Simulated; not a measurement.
Theory: DFT PBE, scalar-relativistic, plane waves, PAW. All cells share a 420 eV cutoff and Γ-centred k meshes spaced about 0.3 Å⁻¹ or finer (0.25 for metals, 2π included). No spin polarisation.

All energies are static (0 K, no zero-point motion).

Two relaxed structures of Ti4Ge3:

A.

```yaml
crystal:
  lattice:
    - [-3.09131, 3.09131, 3.09131]
    - [3.09131, -3.09131, 3.09131]
    - [3.09131, 3.09131, -3.09131]
  atoms:
    - { symbol: Ti, position: [0.60036, 0.60036, 0.60036] }
    - { symbol: Ti, position: [0.00000, 0.00000, 0.39964] }
    - { symbol: Ti, position: [0.00000, 0.39964, 0.00000] }
    - { symbol: Ti, position: [0.39964, 0.00000, 0.00000] }
    - { symbol: Ge, position: [0.00000, 0.50000, 0.50000] }
    - { symbol: Ge, position: [0.50000, 0.00000, 0.50000] }
    - { symbol: Ge, position: [0.50000, 0.50000, 0.00000] }
```

B.

```yaml
crystal:
  lattice:
    - [-3.86397, 3.86397, 3.86397]
    - [3.86397, -3.86397, 3.86397]
    - [3.86397, 3.86397, -3.86397]
  atoms:
    - { symbol: Ti, position: [0.50000, 0.00000, 0.85443] }
    - { symbol: Ti, position: [0.00000, 0.85443, 0.50000] }
    - { symbol: Ti, position: [0.85443, 0.50000, 0.00000] }
    - { symbol: Ti, position: [0.35443, 0.50000, 0.00000] }
    - { symbol: Ti, position: [0.14557, 0.14557, 0.14557] }
    - { symbol: Ti, position: [0.00000, 0.35443, 0.50000] }
    - { symbol: Ti, position: [0.50000, 0.00000, 0.35443] }
    - { symbol: Ti, position: [0.64557, 0.64557, 0.64557] }
    - { symbol: Ge, position: [0.62500, 0.37500, 0.25000] }
    - { symbol: Ge, position: [0.37500, 0.25000, 0.62500] }
    - { symbol: Ge, position: [0.12500, 0.75000, 0.87500] }
    - { symbol: Ge, position: [0.75000, 0.87500, 0.12500] }
    - { symbol: Ge, position: [0.87500, 0.12500, 0.75000] }
    - { symbol: Ge, position: [0.25000, 0.62500, 0.37500] }
```

Question: Which would you expect to be lower, and how large is the difference?

Answer: B is lower, by 269 meV/atom. A has space group I-43m (No. 217), 16.9 Å³/atom and no gap on its mesh; B has space group I-43d (No. 220), 16.5 Å³/atom and no gap. Counting Ge atoms around Ti (those within 1.25 times the shortest such distance or 1.15 times the sum of covalent radii; a plus sign parts nearer from farther groups), A has Ti 3+3 and B has Ti 6. In A, Ti has 3 Ge at 2.55 Å and 3 Ge at 2.90 Å; Ge has 4 Ti at 2.55 Å, 4 Ti at 2.90 Å and 4 Ge at 3.09 Å. In B, Ti is surrounded by 3 Ge at 2.59 Å, 3 Ge at 2.77 Å and 3 Ti at 2.96 Å; Ge is surrounded by 4 Ti at 2.59 Å and 4 Ti at 2.77 Å. Both come from trial cells of a structure search.

Trial moments fell under 0.15 μB along the way in I-43m and I-43d; another start might hold them. With atoms moved at random, B came back. A had no clear such test and can be a saddle point.

Wall-clock times, where recorded: PBE single point (2 runs, 7 to 14 atoms), 25 to 89 s each on one thread; PBE cell relaxation (2 runs, 7 to 14 atoms), 70 s to 2.7 min each on one thread; PBE phonon run, 28 min on 3 threads. They ran on Intel Xeon at 2.7 GHz. Launch command of the longest: `dft run input.yaml --threads 3 --pin off --max-ram 7680MiB --backend cpu --events-out ev --progress --plain --runs-dir out`. This isn't a like-for-like benchmark. The hosts were shared with other jobs. The program was a development build.
